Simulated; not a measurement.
# Charge transition levels of P started on an O site in rutile TiO2

Supercell of 72 atoms (a = 9.183 Å, b = 9.183 Å, c = 8.817 Å, α = 90.00°, β = 90.00°, γ = 90.00°), the single k point (¼, ¼, ¼) without its symmetry partners, the program with PAW and plane waves, without spin–orbit coupling. Each charge state was relaxed with PBEsol; where several starts ran, each row takes the lowest. The valence top and gap of the host come from its small cell on a dense mesh, with the band extrema sought between the mesh points, lined up by the mean potential. Energies hold the monopole and alignment terms (assumed dielectric constant 100) and put the Fermi level at the host's valence top.

PBEsol (host gap 1.87 eV):

```csv
charge,energy less that of q = 0 (eV),moment (μB),nearest atoms to the placed atom or the middle of the vacant sites (Å)
0,0.000,1.0,"Ti 2.30, Ti 2.34, Ti 2.34, O 2.60, O 2.60, O 2.63"
−1,1.496,0 (no spin),"Ti 2.33, Ti 2.33, Ti 2.33, Ti 2.54, O 2.60, O 2.60"
```

(1) Where do the PBEsol transition levels lie? A level (q/q′) is [E(q′) − E(q)]/(q − q′).

Semilocal functionals tend to spread a hole or an electron that a hybrid traps.

Answers

(1) Among the charges computed, from the valence top: (0/−1) at 1.50 eV.

Phosphorus on the oxygen site behaves as a deep acceptor: its (0/−1) level, at 1.50 eV, lies high in the PBEsol gap, so it wouldn't supply free holes to the valence band. With one valence electron fewer than oxygen, neutral P leaves an unpaired electron, in line with the moment of 1.0 μB. Phosphorus is also less electronegative, and its 3p states lie above the O 2p band, so the hole probably sits largely in a P 3p orbital mixed with Ti 3d. The neutral centre can trap an electron there, becoming a formal P³⁻, and so compensate donors in n-type rutile.

The structure fits this anionic picture. The closest neighbours are Ti in both charge states, and no O comes near a normal P–O bond length, so the phosphorus hasn't turned into a phosphate-like centre. In the negative state a fourth Ti appears at 2.54 Å, probably drawn in by the added charge on P. Whether phosphorus would favour this site over oxidised P⁵⁺ on a Ti site remains open.

Wall times: PBEsol single point (6 runs, 2 to 72 atoms), 1.5 to 23 s each on 7 to 8 threads, plus one NVIDIA GB300 GPU for 3 of the runs; PBEsol relaxation (2 runs, 72 atoms), 24 s to 2.1 min each on 8 threads, plus one NVIDIA GB300 GPU for one of the runs. They ran on 7 to 8 threads of AMD EPYC 7R43 or Arm Neoverse V2 (where recorded), plus one NVIDIA GB300 GPU for 4 of the runs. Launch command of the longest: `dft run in.yaml --threads 8 --pin off --max-ram 15200MiB --runs-dir r --events-out ev --progress --plain`. The times give a sense of scale, and aren't a controlled comparison. Some machines were shared, and the program was a development build.
